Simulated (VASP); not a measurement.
# From VASP inputs to the unnamed code: CdTe (strained wurtzite)

INCAR

```
ENCUT = 520
NSW = 0
GGA = PE
NBANDS = 26
PREC = Accurate
LREAL = .FALSE.
LASPH = .TRUE.
SIGMA = 0.02
EDIFF = 1E-7
ISIF = 2
LCHARG = .FALSE.
ISMEAR = -1
IBRION = -1
LWAVE = .FALSE.
NELM = 120
```

KPOINTS

```
KPOINTS created by Atomic Simulation Environment
0
Gamma
6 6 4
0 0 0
```

KPOINTS_OPT

```
special points
6
Reciprocal
0.0000000000 0.0000000000 0.0000000000 1
0.5000000000 0.0000000000 0.0000000000 1
0.3333333333 0.3333333333 0.0000000000 1
0.0000000000 0.0000000000 0.5000000000 1
0.5000000000 0.0000000000 0.5000000000 1
0.3333333333 0.3333333333 0.5000000000 1
```

POSCAR

```
Cd Te
 1.0000000000000000
     4.5525480778000000    0.0000000000000000    0.0000000000000000
    -2.2762740389000000    4.0132555856999996    0.0000000000000000
     0.0000000000000000    0.0000000000000000    7.5963140713000001
 Cd  Te
   2   2
Cartesian
 -0.0000000000000002  2.6704102213459144  0.0091670510878183
  2.2762740388999991  1.3428453643540845  3.8073240867378186
 -0.0000000000000003  2.7003210266353834  2.8394507256496819
  2.2762740388999996  1.3129345590646160  6.6376077612996820
```

VASP ran with the recommended PBE PAW datasets (36 valence electrons in the cell).

Task: Translate these files to an unnamed-code input.

Result: 

```yaml
crystal:
  lattice:
    - [4.5525480778, 0.0, 0.0]
    - [-2.2762740389, 4.0132555857, 0.0]
    - [0.0, 0.0, 7.5963140713]
  atoms:
    - { symbol: Cd, position: [0.3326987485, 0.665397497, 0.0012067762] }
    - { symbol: Cd, position: [0.6673012515, 0.334602503, 0.5012067762] }
    - { symbol: Te, position: [0.3364252499, 0.6728504998, 0.3737932238] }
    - { symbol: Te, position: [0.6635747501, 0.3271495002, 0.8737932238] }
kpoints:
  mp_grid: { grid: [6, 6, 4] }
  band_path:
    path:
      - [0.0, 0.0, 0.0]
      - [0.5, 0.0, 0.0]
      - [0.3333333333, 0.3333333333, 0.0]
      - [0.0, 0.0, 0.5]
      - [0.5, 0.0, 0.5]
      - [0.3333333333, 0.3333333333, 0.5]
    npoints: 1
hamiltonian:
  xc: pbe
scf:
  occupations: { method: fermi_dirac, width: 0.02 }
  n_extra_bands: 5
output:
  forces: true
  stress: true
  eigenvalues: true
```

Other inputs would serve too.

|  | VASP | unnamed code |
| --- | --- | --- |
| gap between bands v and c | 0.69 eV | 0.69 eV |
| least direct gap | 0.69 eV | 0.69 eV |
| pressure | 1.8 GPa | 1.7 GPa |

The two codes use different PAW datasets and cutoffs. VASP's cell holds 36 valence electrons and the unnamed code's 72. The unnamed code's stress includes a Pulay correction; VASP's doesn't.

The PBE single point behind this (4 atoms in its input) took 3.5 min (wall time) on one MPI rank of Intel Xeon Platinum 8488C. Command: `mpirun -np 1 vasp_std`. The host was shared, so the time is rough.
